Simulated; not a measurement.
## A plane-wave run on Zr$_{3}$Sn

Input file of the program:

```yaml
crystal:
  lattice:
    - [5.54573191, 0.00144913, 0.00271762]
    - [0.00144913, 5.54227393, -0.00059722]
    - [0.00271762, -0.00059722, 5.54815832]
  atoms:
    - { symbol: Sn, position: [0.976629, 0.963722, 0.026305] }
    - { symbol: Sn, position: [0.51043, 0.477342, 0.529286] }
    - { symbol: Zr, position: [0.269315, 0.022774, 0.503394] }
    - { symbol: Zr, position: [0.48801, 0.765273, 0.004613] }
    - { symbol: Zr, position: [0.74396, 0.02107, 0.433295] }
    - { symbol: Zr, position: [0.51211, 0.261801, 0.992744] }
    - { symbol: Zr, position: [0.008491, 0.487431, 0.739324] }
    - { symbol: Zr, position: [0.983326, 0.529375, 0.236925] }
kpoints:
  mp_grid: { grid: [3, 3, 3], shift: [0.0, 0.0, 0.0] }
magnetization:
  spin_polarized: false
scf:
  occupations: { method: gaussian, width: 0.0385 }
  lower_state_search: "off"
  max_iter: 200
hamiltonian:
  pseudopotentials: { kind: paw }
  xc: r2scan
basis:
  ecutwfc: 500
  fft_grid_basis: typed
output:
  forces: true
  stress: true
  eigenvalues: true
  populations: true
  elf: true
  write_potential: true
  volumetric_format: npy
  dos:
    e_range: [-12, 8]
    de: 0.05
    projected: { site_lists: { Sn: [Sn], Zr: [Zr] } }
checkpoint:
  read: saved_state
```

The run starts from an earlier solution of this cell. 

Output (shortened):

```
Free energy (F): -37248.5836 eV
Harris-Foulkes:  -37248.5836 eV  (|F-HF|=6.28e-9)
Internal energy: -37248.5745 eV  (E = F + TS)
E sigma→0 (E₀):  -37248.5790 eV
Entropy (-TS):   -0.0091 eV (-1.139 meV/atom)
Fermi energy:    15.0691 eV
--- Per-component energies (eV) ---
  E_band       = -607.3926
  E_kinetic    = 2392.4584
  E_local      = -5053.0012  (includes V_loc(G=0)·N_el)
  E_nonlocal   = 419.0325
  E_hartree    = 2128.5596
  E_xc         = -1689.3310
  E_vxc        = -1485.5786  (∫ρ·V_xc dr)
  E_paw        = -26152.9104  (= ΣΔE_a)
  E_vpaw       = -1226.3639  (= ΣTr[D̂ρ^β])
  E_aug_tail   = 0.0000  (compensation charges beyond the density's cutoff)
  E_vtau       = 88.9405  (kinetic-family band-sum trace: ∫τ·v_τ [+ j·A + Jᵃ·Aᵃ] dr)
  E_ewald      = -9293.8645
  E_core_change = 0.4822  (= ΣΔE_core)
  E_smearing   = -0.0091  (= −TS)
--- Forces (eV/Å), atoms counted from 1 ---
  atom   1  Sn     2.0473     2.5071    -3.7649
  atom   2  Sn    -0.3217     2.2605    -1.5640
  atom   3  Zr    -1.8660    -1.2376     0.5178
  atom   4  Zr    -0.3100    -0.4841    -0.2139
  atom   5  Zr     0.2851    -0.8070     3.3880
  atom   6  Zr    -0.4742     0.1154     0.6964
  atom   7  Zr     0.1241    -0.2396     0.1632
  atom   8  Zr     0.5154    -2.1146     0.7774
--- Stress (GPa, compression-positive) ---
        8.3862      -0.5674      -3.5993
       -0.5674      11.6080      -1.1735
       -3.5993      -1.1735      12.1865
  P = ⅓ Tr σ = 10.7269 GPa (107.269 kbar)
--- Löwdin populations: 8 sites ---
  site symbol       q [e]
     0     Sn     14.2917
     1     Sn     14.3360
     2     Zr     11.7934
     3     Zr     11.8011
     4     Zr     11.8792
     5     Zr     11.8353
     6     Zr     11.7714
     7     Zr     11.8428
  spilling = 0.0045 (of n_electrons = 100.0000)
```

Origin: a known structure type with other elements, at an estimated volume, so it need not be a known compound. Caveats: many states at the Fermi level without spin polarisation, so a magnetic state may lie lower; the k mesh is coarse if the cell is a metal; atoms or cell far from equilibrium.

Time and hardware: the run behind this (8 atoms in its input) took 21 s of wall time on one thread (processor not recorded). The program was a development build.
